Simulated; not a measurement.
**ClF3, relaxation**

Launch command:

```bash
dft run input.yaml --threads 2 --pin off --max-ram 3584MiB --backend cpu --events-out ev --progress --plain --runs-dir out
```

Input:

```yaml
crystal:
  lattice:
    - [2.594069, 3.56532, 0.0]
    - [2.594069, -3.56532, 0.0]
    - [0.0, 0.0, -6.465895]
  atoms:
    - { symbol: F, position: [0.1177, 0.8823, 0.032] }
    - { symbol: F, position: [0.8823, 0.1177, 0.532] }
    - { symbol: F, position: [0.5642, 0.4358, 0.7832] }
    - { symbol: F, position: [0.4358, 0.5642, 0.2832] }
    - { symbol: F, position: [0.2412, 0.7588, 0.6948] }
    - { symbol: F, position: [0.7588, 0.2412, 0.1948] }
    - { symbol: Cl, position: [0.3415, 0.6585, 0.928] }
    - { symbol: Cl, position: [0.6585, 0.3415, 0.428] }
  symmetry: { tolerance: 0.0003 }
kpoints:
  mp_grid: { grid: [5, 5, 4], shift: [0, 0, 0] }
magnetization:
  spin_polarized: false
scf:
  occupations: { method: fermi_dirac, width: 0.0114 }
  lower_state_search: "off"
hamiltonian:
  pseudopotentials: { kind: paw }
  xc: pbe
basis:
  ecutwfc: 420
  fft_grid_basis: typed
relax:
  max_steps: 60
output:
  forces: true
  stress: true
  eigenvalues: true
  bader: true
  populations: true
  elf: true
  write_potential: true
  volumetric_format: npy
  dos:
    e_range: [-12, 8]
    de: 0.05
    projected: { site_lists: { Cl: [Cl], F: [F] } }
  write_density: true
checkpoint:
  read: saved_state
```

Origin of the cell: a known structure type with other elements, at an estimated volume, so it need not be a known compound.

The saved state is a converged single point of the same cell.

Excerpt of the output:

```
Warning: output.stress: scf.convergence.dr2_threshold = 1e-7 eV (the SCF's general default) is looser than the 8e-10 eV advised for a printed stress (1e-10 eV for each atom of the cell: 8). W […]
Pseudopotentials: kind: paw
Pseudopotential: F, paw, valence charge 7, recommended cutoff 420 eV (normal), F.paw
Pseudopotential: Cl, paw, valence charge 7, recommended cutoff 420 eV (normal), Cl.paw
Functional definition: PBE
  exchange = pbe_x(kappa = kappa, mu = beta*pi^2/3)
  correlation = pbe_c(beta = beta)
Crystal: 8 atoms, lattice volume = 119.602 Å³
Basis set: ecut = 420 eV, 2331 PW (Γ), exchange–correlation on 60×60×90 points (8 copies of the dense FFT grid, shifted against one another)
Bands: 36, of which v1, the nominal top of the filled ones, is band 28 counted from 1 (27 counted from 0)
Symmetry: 4 space group operations
[… 7 lines left out …]
Initial density: read from a saved state, or passed on in memory by an earlier SCF of this step, an earlier step, the calling program or the single point that the run made first
Functional: x = pbe(κ = 0.804, μ = 0.219515), c = pbe(β = 0.066725)
SCF iter   1: F=—  HF=-6997.358065 eV  Δρ=9.59e-4  dr2=2.61e-4
SCF iter   2: F=—  HF=-6997.360213 eV  Δρ=5.26e-4  dr2=7.13e-5
SCF iter   3: F=—  HF=-6997.360804 eV  Δρ=2.69e-4  dr2=2.00e-5
SCF iter   4: F=—  HF=-6997.361085 eV  Δρ=4.04e-5  dr2=1.02e-6
SCF iter   5: F=—  HF=-6997.361091 eV  Δρ=1.33e-5  dr2=1.56e-7
SCF iter   6: F=-6997.361091 eV  HF=-6997.361091 eV  Δρ=6.18e-6  dr2=2.48e-8
relax step   1: F+E_penalty+E_count = -6997.361091 eV  Δ(F+E_penalty+E_count) = +0.000e0 eV  max|allowed force component| = 9.624e-1 eV/Å  Δτ_max = 0.0000 Å  (6 SCF iters, accepted)
relax step   2: F+E_penalty+E_count = -6997.404527 eV  Δ(F+E_penalty+E_count) = -4.344e-2 eV  max|allowed force component| = 6.518e-1 eV/Å  Δτ_max = 0.0399 Å  (6 SCF iters, dr2 threshold 5.79e-5 eV, accepted)
relax step   3: F+E_penalty+E_count = -6997.438516 eV  Δ(F+E_penalty+E_count) = -3.399e-2 eV  max|allowed force component| = 1.860e-1 eV/Å  Δτ_max = 0.0456 Å  (7 SCF iters, dr2 threshold 2.66e-5 eV, accepted)
relax step   4: F+E_penalty+E_count = -6997.440266 eV  Δ(F+E_penalty+E_count) = -1.750e-3 eV  max|allowed force component| = 4.593e-2 eV/Å  Δτ_max = 0.0050 Å  (6 SCF iters, dr2 threshold 2.82e-6 eV, accepted)
relax step   5: F+E_penalty+E_count = -6997.440441 eV  Δ(F+E_penalty+E_count) = -1.747e-4 eV  max|allowed force component| = 3.763e-3 eV/Å  Δτ_max = 0.0050 Å  (6 SCF iters, dr2 threshold 1.32e-7 eV, accepted)
relax step   6: F+E_penalty+E_count = -6997.440441 eV  Δ(F+E_penalty+E_count) = -8.095e-9 eV  max|allowed force component| = 3.767e-3 eV/Å  Δτ_max = 0.0000 Å  (2 SCF iters, accepted)
SCF 6 converged in 2 iterations: F = -6997.440441 eV  dr2 = 2.15e-8
SCF converged after 2 iterations
Free energy (F): -6997.440441 eV
Harris-Foulkes:  -6997.440441 eV  (|F-HF|=1.07e-8)
Internal energy: -6997.440441 eV  (E = F + TS)
E sigma→0 (E₀):  -6997.440441 eV
Fermi energy:    1.859010 eV
--- Per-component energies (eV) ---
  E_band       = -448.385212
  E_kinetic    = 1547.260462
  E_local      = -4571.898458  (includes V_loc(G=0)·N_el)
  E_nonlocal   = 497.837175
  E_hartree    = 1655.378610
  E_xc         = -686.423071
  E_vxc        = -849.097572  (∫ρ·V_xc dr)
  E_paw        = -2515.495390  (= ΣΔE_a)
  E_vpaw       = -383.256937  (= ΣTr[D̂ρ^β])
  E_aug_tail   = 0.012320  (compensation charges beyond the density's cutoff)
  E_ewald      = -2924.112088
  E_smearing   = -0.000000  (= −TS)
  Σ components = -6997.440441   (vs F -6997.440441, Δ=0.00e0)
--- Forces (eV/Å), atoms counted from 1 ---
  atom   1  F      0.000000    -0.000470     0.003764
  atom   2  F      0.000000     0.000470     0.003764
  atom   3  F      0.000000    -0.002807     0.000564
  atom   4  F      0.000000     0.002807     0.000564
  atom   5  F      0.000000     0.000487    -0.003765
  atom   6  F      0.000000    -0.000487    -0.003765
  atom   7  Cl     0.000000     0.003320    -0.000556
  atom   8  Cl     0.000000    -0.003320    -0.000556
  max |Σ_I F_I| component: 1.31e-5 eV/Å
--- Stress (GPa, compression-positive) ---
        2.429419       0.000000       0.000000
        0.000000       1.976610       0.000000
        0.000000       0.000000       1.713980
  P = ⅓ Tr σ = 2.0400 GPa (20.400 kbar)
--- Relaxed structure (6 steps of the walk, 6 accepted, 0 SCFs on fresh bases) ---
  F+E_penalty+E_count = -6997.440441 eV   max|allowed force component| = 3.767e-3 eV/Å
  atoms:
    - { symbol: F, position: [0.119048, 0.880952, 0.036362] }
    - { symbol: F, position: [0.880952, 0.119048, 0.536362] }
    - { symbol: F, position: [0.558678, 0.441322, 0.787668] }
    - { symbol: F, position: [0.441322, 0.558678, 0.287668] }
    - { symbol: F, position: [0.234946, 0.765054, 0.693773] }
    - { symbol: F, position: [0.765054, 0.234946, 0.193773] }
    - { symbol: Cl, position: [0.336084, 0.663916, 0.920198] }
    - { symbol: Cl, position: [0.663916, 0.336084, 0.420198] }
--- Löwdin populations: 8 sites ---
  site symbol       q [e]
     0      F      7.3639
     1      F      7.3639
     2      F      7.4237
     3      F      7.4237
     4      F      7.2404
     5      F      7.2404
     6     Cl      5.7357
     7     Cl      5.7357
  spilling = 0.008438 (of n_electrons = 56.000000)
--- Bader charges: 8 sites ---
  site symbol  charge [e]  shift [e]
     0      F     -0.4366     0.0007
     1      F     -0.4366     0.0007
     2      F     -0.4799     0.0004
     3      F     -0.4799     0.0004
     4      F     -0.3633     0.0007
     5      F     -0.3633     0.0007
     6     Cl      1.2798     0.0004
     7     Cl      1.2798     0.0004
  estimated error of the sums over rays = 3.3e-4 e
```

Before:

Space group Cmc2_1 (No. 36); the run's cell has a = 4.409 Å, b = 4.409 Å, c = 6.466 Å, α = 90.00°, β = 90.00°, γ = 107.92°. Shortest distances: Cl–F 1.67 Å, F–F 2.35 Å.

The relaxed structure.

Space group Cmc2_1 (No. 36); the run's cell has a = 4.409 Å, b = 4.409 Å, c = 6.466 Å, α = 90.00°, β = 90.00°, γ = 107.92°. Shortest distances: Cl–F 1.63 Å, F–F 2.36 Å.

```
Free energy lowered by  : 9.9 meV/atom
Final pressure          : 2.04 GPa
Relaxation steps listed : 6
Gap on the mesh         : 2.69 eV
```

Caveats: the SCF threshold is looser than advised for a stress; the relaxation held the start's symmetry, so the end may be a saddle point.

The run took 95 s on 2 threads of Intel(R) Xeon(R) Platinum 8175M CPU @ 2.50GHz (Skylake/Cascade Lake) (shared host), peak memory 0.49 GiB, from a saved density.
